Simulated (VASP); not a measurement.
# ZnAu: convergence, energy along a vibration (SMASS = -2)

ZnAu, Pm-3m (no. 221), atoms displaced along the mode, 2 atoms in the cell. PBEsol, energy along a line of displacements; PAW potentials Au, Zn (PBE set). VASP 6.6.1.

Wanted: harmonic frequency within 1 %.

Space group without the displacement: Pm-3m (no. 221); Mode: optical mode at Gamma along [111].

POSCAR of the starting run:
```
ZnAu
1.0
    3.1470000000      0.0000000000      0.0000000000
    0.0000000000      3.1470000000      0.0000000000
    0.0000000000      0.0000000000      3.1470000000
Au Zn
1 1
Direct
   -0.0036576500     -0.0036576500     -0.0036576500
    0.5110191919      0.5110191919      0.5110191919

    0.0028776561   0.0028776561   0.0028776561
   -0.0086693493  -0.0086693493  -0.0086693493
```

The series start from k mesh: 6 × 6 × 6; Cutoff (eV): 360; Step along the mode (Å): 0.02; Electronic threshold (eV): 1e-7. Each series keeps the choices made before it, and each single choice may use up half of a tolerance.

## k mesh

| k mesh | Harmonic frequency (THz) | Time (s) |
|---|---|---|
| 3 × 3 × 3 | 4.351 | 14 |
| 4 × 4 × 4 | 3.982 | 19 |
| 5 × 5 × 5 | 4.178 | 30 |
| 6 × 6 × 6 | 4.106 | 46 |
| 8 × 8 × 8 | 4.177 | 97 |
| 10 × 10 × 10 | 4.101 | 187 |
| 12 × 12 × 12 (reference) | 4.137 | 344 |

Chosen: 12 × 12 × 12; the next looser run is off by more than half of the tolerance, so convergence isn't shown beyond this value.

## Cutoff (eV)

| Cutoff (eV) | Harmonic frequency (THz) |
|---|---|
| 200 | 3.824 |
| 240 | 3.905 |
| 280 | 4.038 |
| 320 | 4.037 |
| 360 | 4.137 |
| 420 (reference) | 4.116 |

Chosen: 420; the next looser run is off by more than half of the tolerance, so convergence isn't shown beyond this value.

## Electronic threshold (eV)

| Electronic threshold (eV) | Harmonic frequency (THz) |
|---|---|
| 0.001 | 4.11 |
| 0.0001 | 4.11 |
| 1e-5 | 4.11 |
| 1e-6 | 4.11 |
| 1e-7 | 4.11 |
| 1e-8 (reference) | 4.11 |

Chosen: 0.001, the loosest value from which every tighter one stays within half of the tolerance.

Also changed on the way: Step along the mode (Å): 0.04.

## All choices together

| Input | Harmonic frequency (THz) | Time (s) |
|---|---|---|
| defaults on a coarse mesh (naive) | 4.356 | 2.6 |
| chosen settings | 4.11 | 228 |
| reference settings throughout | 4.119 | 729 |

The chosen settings stay within the tolerance of the reference run, but the reference itself isn't shown to be converged in: k mesh, Cutoff (eV).

## The input

INCAR:
```
SYSTEM = ZnAu
ALGO     = Normal         ! electronic algorithm
EDIFF    = 0.001          ! SCF threshold, eV
ENCUT    = 420            ! plane-wave cutoff, eV
GGA      = PS             ! functional
IBRION   = 0              ! ionic algorithm
ISMEAR   = 1              ! smearing method
ISYM     = 0            
IWAVPR   = 11           
KPAR     = 2            
LASPH    = .True.         ! aspherical terms in the spheres
LCHARG   = .False.        ! write CHGCAR
LREAL    = .False.        ! projectors in reciprocal space
LWAVE    = .False.        ! write WAVECAR
NELMIN   = 4            
NSW      = 9              ! ionic steps
POTIM    = 1              ! step
PREC     = Accurate       ! precision mode
SIGMA    = 0.15           ! smearing width, eV
SMASS    = -2            
```

KPOINTS:
```
Automatic mesh
0
Gamma
  12 12 12
  0 0 0
```

POSCAR:
```
ZnAu
1.0
    3.1470000000      0.0000000000      0.0000000000
    0.0000000000      3.1470000000      0.0000000000
    0.0000000000      0.0000000000      3.1470000000
Au Zn
1 1
Direct
   -0.0073153000     -0.0073153000     -0.0073153000
    0.5220383839      0.5220383839      0.5220383839

    0.0057553123   0.0057553123   0.0057553123
   -0.0173386985  -0.0173386985  -0.0173386985
```

Commands:
```
cat potpaw_PBE.64/Au/POTCAR potpaw_PBE.64/Zn/POTCAR > POTCAR
mpirun -np 2 vasp_std > vasp.out
```

Limits: NELMIN = 4 forces that many electronic steps, so a loose EDIFF looks better here than it is.

The chosen input took VASP 6.6.1 228 s on 2 cores (Intel Xeon Platinum 8375C @ 2.90GHz (Ice Lake)), a shared host.

## An input that fails: electronic threshold far too loose

It runs to its end, but against the unchanged starting input it is off by 24 % in the harmonic frequency.

Changes against the starting input:
```
- EDIFF = 1e-07
- NELMIN = 4
+ EDIFF = 0.1
```
